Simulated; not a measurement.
An input:

```yaml
crystal:
  lattice:
    - [0.0, 4.5214524029, 4.5214524029]
    - [4.5214524029, 0.0, 4.5214524029]
    - [4.5214524029, 4.5214524029, 0.0]
  atoms:
    - { symbol: K, position: [0.125, 0.125, 0.125] }
    - { symbol: K, position: [0.875, 0.875, 0.875] }
hamiltonian:
  xc: lda
  pseudopotentials:
    kind: paw
    paw:
      K: "pseudopotentials/K.paw"
basis:
  ecutwfc: 420
  fft_grid_basis: typed
kpoints:
  mp_grid: { grid: [7, 7, 7], shift: [0, 0, 0] }
magnetization:
  spin_polarized: false
scf:
  occupations: { method: fermi_dirac, width: 0.1 }
  lower_state_search: "off"
output:
  stress: true
```

and its output:

```
Warning: the record states the generating functional pbe (its physics header spells it `PBE`), which answers neither for hamiltonian.xc's functional nor for the lda family's — results may be inconsistent (PPs are generated against a specific XC)
Engine: dft, aarch64-unknown-linux-gnu
Pseudopotentials: kind: paw
Pseudopotential: K, paw, valence charge 9, recommended cutoff 420 eV (normal) 
Functional definition: SPW92
  exchange = slater_x
  correlation = pw_c
Crystal: 2 atoms, lattice volume = 184.869 Å³
Basis set: ecut = 420 eV, 3695 PW (Γ)
Bands: 13, of which v1, the nominal top of the filled ones, is band 9 counted from 1 (8 counted from 0)
Symmetry: 48 space group operations
Space group: Fd-3m (ITA 227), of the structure as read, at distance tolerance 5.7e-5 Å
k-points: 20 of 343
Non-local potential: K, projectors of the file, l = 0: 3, l = 1: 2, l = 2: 2
PAW form: soft (Blöchl's): semilocal exchange-correlation on the pseudo side does not see the compensation charge
PAW frozen core: K, regenerated for the run's functional, and the local potential with it (the file was generated under x = pbe(κ = 0.804, μ = 0.2195149727645171), c = pbe(β = 0.06672455060314922))
PAW one-centre angular grid: K, 110 points (default); XC on 64 Gauss nodes
Initial density: superposition of atomic densities (neutral atoms: chi_scale 0, normalization atom), corrected by the library's trained network
Initial wavefunctions: pseudopotential atomic-orbital guess
Functional: x = slater, c = lda
SCF iter   1: F=—  HF=-2991.903901 eV  |F-HF|=—  |Δ(HF+E_count)|=         —  Δρ=3.30e-3  dr2=2.10e-2  ethr=1.77e-3  ⟨swp⟩=5.7  Hψ=1622  notcnv=0
SCF iter   2: F=—  HF=-2991.897576 eV  |F-HF|=—  |Δ(HF+E_count)|=   6.33e-3  Δρ=9.59e-4  dr2=2.17e-3  ethr=1.16e-4  ⟨swp⟩=2.5  Hψ=643  notcnv=0
SCF iter   3: F=—  HF=-2991.897164 eV  |F-HF|=—  |Δ(HF+E_count)|=   4.12e-4  Δρ=4.32e-4  dr2=4.65e-4  ethr=1.21e-5  ⟨swp⟩=2.0  Hψ=420  notcnv=0
SCF iter   4: F=—  HF=-2991.897055 eV  |F-HF|=—  |Δ(HF+E_count)|=   1.09e-4  Δρ=6.67e-5  dr2=2.33e-5  ethr=2.58e-6  ⟨swp⟩=2.2  Hψ=416  notcnv=0
SCF iter   5: F=—  HF=-2991.897103 eV  |F-HF|=—  |Δ(HF+E_count)|=   4.79e-5  Δρ=4.19e-6  dr2=5.30e-8  ethr=1.29e-7  ⟨swp⟩=1.1  Hψ=280  notcnv=0
SCF iter   6: F=-2991.897103 eV  HF=-2991.897103 eV  |F-HF|=3.45e-10  |Δ(HF+E_count)|=   7.49e-8  Δρ=6.40e-7  dr2=5.32e-10  ethr=2.94e-10  ⟨swp⟩=2.1  Hψ=982  notcnv=0
SCF 1 converged in 6 iterations: F = -2991.897103 eV  dr2 = 5.32e-10
SCF converged after 6 iterations
Free energy (F): -2991.897103 eV
Harris-Foulkes:  -2991.897103 eV  (|F-HF|=3.45e-10)
Internal energy: -2991.847199 eV  (E = F + TS)
E sigma→0 (E₀):  -2991.872151 eV
Entropy (-TS):   -0.049903 eV (-24.952 meV/atom)
Fermi energy:    0.823907 eV
--- Per-component energies (eV) ---
  E_band       = -307.588083
  E_kinetic    = 502.813707
  E_local      = -1710.342718  (includes V_loc(G=0)·N_el)
  E_nonlocal   = 31.956477
  E_hartree    = 625.645427
  E_xc         = -262.087285
  E_vxc        = -322.011979  (∫ρ·V_xc dr)
  E_paw        = -1485.548210  (= ΣΔE_a)
  E_vpaw       = -61.293910  (= ΣTr[D̂ρ^β])
  E_aug_tail   = -0.000006  (compensation charges beyond the density's cutoff)
  E_ewald      = -694.799590
  E_core_change = 0.515000  (= ΣΔE_core)
  E_smearing   = -0.049903  (= −TS)
  E_closure    = 0.000000  (closes the sum)
  Σ components = -2991.897103   (vs F -2991.897103, Δ=0.00e0)
--- Stress (GPa, compression-positive) ---
        0.060506      -0.000000      -0.000000
        0.000000       0.060506       0.000000
       -0.000000      -0.000000       0.060506
  P = ⅓ Tr σ = 0.0605 GPa (0.605 kbar)
```

Time and hardware: the run behind this (2 atoms in its input) took 2.2 s of wall time on 2 threads (processor not recorded). The program was a development build.
